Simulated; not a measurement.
Structures of CsBe: which is lowest?

Plane-wave DFT with scalar-relativistic PAW potentials, cutoff 420 eV, Γ-centred meshes chosen by cell and gap, Gaussian smearing with energies taken to zero width. Every cell was relaxed (cell and atoms) in a run of its own, within the symmetry of its start. Functional: PBE.

Relaxed structures (starts from databases or built by putting these elements on another compound's sites):
A. P4/mmm, 2 atoms in the computed cell, a = 4.409 Å, c = 4.369 Å; sites (symmetry × multiplicity) Cs 4/mmm × 1, Be 4/mmm × 1; start: built
B. P6_3/mmc, 4 atoms in the computed cell, a = 4.868 Å, c = 9.963 Å; sites (symmetry × multiplicity) Cs -3m. × 2, Be -6m2 × 2; start: built

Rank them by energy. Could pressure change the order?

| structure | group | E − E(lowest) (meV/atom) | V (Å³/atom) | gap on mesh (eV) |
| --- | --- | --- | --- | --- |
| A | P4/mmm | 0.0 | 42.45 | 0.00 |
| B | P6_3/mmc | 101 | 51.12 | 0.00 |

A is lowest, 101 meV/atom under B. The lowest is also the densest of these, so pressure wouldn't bring one of the others in at first order. Other structures may lie lower than all of these, and vibrations aren't counted.

Spin-orbit coupling is left out, which matters for the bands of heavy elements.

Time and hardware: of two timed runs behind this (PBE cell relaxation; inputs of 2 to 4 atoms), the shorter needed 40 s of wall time and the longer 49 s, on one thread of Arm Neoverse V2. Launch command: `dft run input.yaml --threads 1 --pin off --max-ram 2560MiB --backend cpu --events-out ev --progress --plain --runs-dir out`. The hosts were shared, and the program was a development build.
